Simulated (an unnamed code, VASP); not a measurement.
**MgO: VASP beside the unnamed code**

Contents of INCAR:

```
  PREC = Accurate
  ENCUT = 520
  EDIFF = 1E-6
  ISMEAR = 0
  SIGMA = 0.02
  LREAL = F
  LASPH = T
  NELM = 100
  ALGO = Normal
  ISIF = 2
  LWAVE = F
  LCHARG = F
  LDIPOL = T
  IDIPOL = 3
  DIPOL = 0.5 0.5 0.500
  GGA = PE
  IVDW = 12
  NBANDS = 11
```

The input KPOINTS:

```
regular mesh
0
Gamma
  9 9 1
```

The input POSCAR:

```
MgO
1.0
    3.1720000000      0.0000000000      0.0000000000
   -1.5860000000      2.7470325808      0.0000000000
    0.0000000000      0.0000000000     28.0000000000
Mg O
1 1
Direct
    0.3333333333      0.6666666667      0.5025535714
    0.6666666667      0.3333333333      0.4974464286
```

Input for the unnamed code:

```yaml
crystal:
  lattice:
    - [3.172, 0.0, 0.0]
    - [-1.586, 2.7470325808, 0.0]
    - [0.0, 0.0, 28.0]
  atoms:
    - { symbol: Mg, position: [0.3333333333, 0.6666666667, 0.5025535714] }
    - { symbol: O, position: [0.6666666667, 0.3333333333, 0.4974464286] }
  periodic: [true, true, false]
basis:
  ecutwfc: 420
kpoints:
  mp_grid: { grid: [9, 9, 1] }
hamiltonian:
  xc: pbe
  dispersion: d3bj
scf:
  occupations: { method: gaussian, width: 0.02 }
output:
  forces: true
  stress: true
  eigenvalues: true
```

Alike in both runs: task single point; functional PBE; dispersion D3(BJ); k mesh 9 × 9 × 1; occupations gaussian, width 0.02 eV; no spin polarisation.

|  | VASP | unnamed code |
| --- | --- | --- |
| version | VASP 6.6.1 | unnamed code |
| potentials or method | VASP PAW PBE potentials, release 64 (Mg, O) | scalar-relativistic, plane waves, PAW |
| plane-wave cutoff (eV) | 520 | 420 |
| valence electrons in the cell | 8 | 16 |

VASP gave:

| Quantity | Value |
| --- | --- |
| gap on the k mesh at the Fermi level (eV) | 3.35 |
| least direct gap on the mesh (eV) | 3.55 |
| rms of the force components (eV/Å) | 0.334 |

Q: Which values does the unnamed code return?

A: gap on the k mesh at the Fermi level (eV): 3.36; least direct gap on the mesh (eV): 3.55; rms of the force components (eV/Å): 0.325.

Atom by atom the forces differ by 0.009 eV/Å (rms over components). The two sets of potentials don't hold the same shells in valence.

How long it took:

- unnamed code: 1.9 s of wall time on 4 threads of an Intel Xeon Platinum 8259CL (Skylake/Cascade Lake), started by `dft run input.yaml --threads 4 --pin off --max-ram 12288MiB --backend cpu --events-out ev --progress --plain --runs-dir out`.

Each time is that of a single run on a host shared with other jobs, which can slow it. A run may also have computed things that aren't shown. The unnamed code was a development build. These times show the scale of the cost.
